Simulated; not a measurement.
**Stability of a relaxed cell of CuAg₂Cl₄**

Atoms and cell were relaxed at zero pressure (-8.4 % in volume from the start). The relaxed cell:

```
Ag Cu Cl
1.0
     0.00000    4.91784    0.00000
     4.91784    0.00000    0.00000
     2.45892    2.45892   -6.26986
Ag Cu Cl
2 1 4
Direct
  0.38083 0.38083 0.23833
  0.61917 0.61917 0.76167
  0.00000 0.00000 0.00000
  0.18305 0.18305 0.63389
  0.81695 0.81695 0.36611
  0.50000 0.00000 0.00000
  0.00000 0.50000 0.00000
```

Space group I4/mmm (No. 139); conventional cell a = 4.918 Å, b = 4.918 Å, c = 12.540 Å, α = 90.00°, β = 90.00°, γ = 90.00°.

All energies were calculated with an electronic-structure code (r2SCAN; 500 eV; 6×6×6 Γ-centred mesh; fermi-dirac occupations of width 0.100 eV). Spin: none; no U, no spin-orbit coupling.

Problem. What is its formation energy?

Solution. -0.539 eV an atom at 0 K against the elements' lowest computed crystals and the free molecules of gases, with no empirical correction.

Problem. Does it lie on the convex hull?

Solution. Among the phases that we computed and relaxed alike, the lowest mixture with other formulas is 57 % AgCl + 43 % CuCl2 (shares of atoms). The cell lies 149 meV an atom above it, so it would gain by splitting into them.

The start was: a known structure type with other elements put in, at an estimated volume. An invented cell need not be a known compound.

Caveats: an odd electron count without spin, so a state with a moment may lie lower; differences under 20 meV an atom lie within the error of meshes and cutoff; no moments were allowed, so a magnetic state may lie lower; the relaxation keeps the start's symmetry, so a distorted cell may lie lower; a metal without spin among anions, where moments or a distortion may lower the energy.

Cost: the run behind this (7 atoms in its input) took 4.8 min on 2 threads of Arm Neoverse V1, with a peak memory of 0.99 GiB. Command: `dft run input.yaml --threads 2 --pin off --max-ram 2560MiB --backend cpu --events-out ev --progress --plain --runs-dir out`. The host was shared with other jobs. The program was a development build.
